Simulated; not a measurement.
Theory: DFT PBE, scalar-relativistic, plane waves, PAW. Cutoff 420 eV, Γ-centred meshes of about 0.25 Å⁻¹ or finer for metals and 0.3 Å⁻¹ for insulators (2π included), Gaussian smearing. No spin polarisation.

Temperature and zero-point effects are left out.

Two relaxed structures of Sn3C2:

1. Space group P-3m1 (No. 164), trigonal, a = 3.496 Å, c = 9.339 Å. Sn on a site of symmetry 3m is surrounded by 3 C at 2.38 Å, 3 C at 3.29 Å and 9 Sn at 3.40–3.50 Å; Sn on a site of symmetry -3m is surrounded by 12 Sn at 3.40–3.50 Å and 2 C at 4.00 Å; C has 1 C at 1.35 Å, 3 Sn at 2.38 Å, 3 Sn at 3.29 Å, 6 C at 3.50 Å, 6 C at 3.75 Å, 1 Sn at 4.00 Å and 3 Sn at 4.23 Å.

2. Space group P-3m1 (No. 164), trigonal, a = 4.255 Å, c = 23.604 Å. Sn on a site of symmetry 3m has 6 Sn at 3.02–3.10 Å; Sn on a second site of symmetry 3m is surrounded by 3 Sn at 3.02 Å; Sn on a third site of symmetry 3m is surrounded by 6 Sn at 3.10–3.15 Å; Sn on a site of symmetry -3m is surrounded by 6 Sn at 3.06 Å; C has 3 C at 1.42 Å; 1 more site not described.

Question: Which form is favoured at zero pressure, and by what margin per atom?

Answer: Cell 2 is lower, by 0.61 eV/atom. Cell 1 has space group P-3m1 (No. 164), 19.8 Å³/atom and no gap on its mesh; cell 2 has space group P-3m1 (No. 164), 24.7 Å³/atom and no gap. Counting C atoms around Sn (those within 1.25 times the shortest such distance or 1.15 times the sum of covalent radii, 1.27 where that leaves under three; a plus sign parts nearer from farther groups; the shortest distance is added where it exceeds 1.18 times the sum of covalent radii; a slash parts the counts of unlike sites), cell 1 has Sn 2 from 4.0 Å/3 and cell 2 has Sn 0/6+6 from 4.6 Å/24 from 6.3 Å. Cell 1 holds C–C pairs (shortest 1.35 Å); cell 2 holds C–C nets (shortest 1.42 Å). Even the lower one lies +0.12 eV/atom against the reference forms of the elements (uncorrected), so neither is stable at this level. Both come from trial cells of a structure search.

No dispersion correction is applied, so the spacing and binding between layers, chains or molecules are poorly described (P-3m1 at 24.7 Å³/atom), and this can change margins and order among such cells. With atoms moved at random, cell 2 came back. Cell 1 had no clear such test and can be a saddle point.

Time and hardware: of two of the runs behind this (PBE cell relaxation; inputs of 5 to 15 atoms), the shorter took 75 s of wall time and the longer 11 min, on one thread of Arm Neoverse V2. Launch command: `dft run input.yaml --threads 1 --pin off --max-ram 2560MiB --backend cpu --events-out ev --progress --plain --runs-dir out`. The hosts were shared, and the program was a development build.
